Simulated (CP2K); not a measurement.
Runs of CP2K 2026.2 on TePt. The structure is cubic, space group Pm-3m (No. 221). Conventional cell: a = 3.559 Å, b = 3.559 Å, c = 3.559 Å, α = 90.00°, β = 90.00°, γ = 90.00°. Around Pt (site symmetry m-3m) lie 8 Te at 3.08 Å. Te (site symmetry m-3m) has 8 Pt at 3.08 Å as nearest neighbours. Measurements of this composition are mostly on another form, of space group No. 166.

```csv
level,cutoff of the non-local correlation (Ry),gap on the mesh (eV),pressure (GPa)
SCAN,-,none,-11.3
LDA,-,none,-14.0
BEEF-vdW,300,none,-5.4
RPBE,-,none,(a)
vdW-DF2,300,none,4.0
PBEsol,-,none,(b)
```

Alike in all rows: task single point; potentials or basis POTENTIAL_UZH Pt GTH-PBE-q18, Te GTH-PBE-q6; TZVP-MOLOPT-PBE-GTH basis; no spin polarisation; cell as given; k mesh 8 × 8 × 8; smearing fermi-dirac 0.05 eV.

Task: Estimate the missing entries.

Result: (a) -6.9; (b) -12.7.

Caveats: the potentials were made for another functional, which shifts forces and pressure; the basis of atomic orbitals isn't converged, which shifts pressures, moduli and gaps.

A k mesh can miss the band edges, and the runs leave out spin-orbit coupling on Pt, Te.

A gap of «none» marks a metal or a gap under the smearing width.

Runs at the PBE level aren't shown here.

Wall times with 2 atoms in the input: LDA single point, 19 s; RPBE single point, 20 s; PBEsol single point, 21 s; vdW-DF2 single point, 21 s; BEEF-vdW single point, 22 s; SCAN single point, 39 s. They ran on one thread of Arm Neoverse V2. The times give a sense of scale, and aren't a controlled comparison. The hosts were shared, so the times are rough.
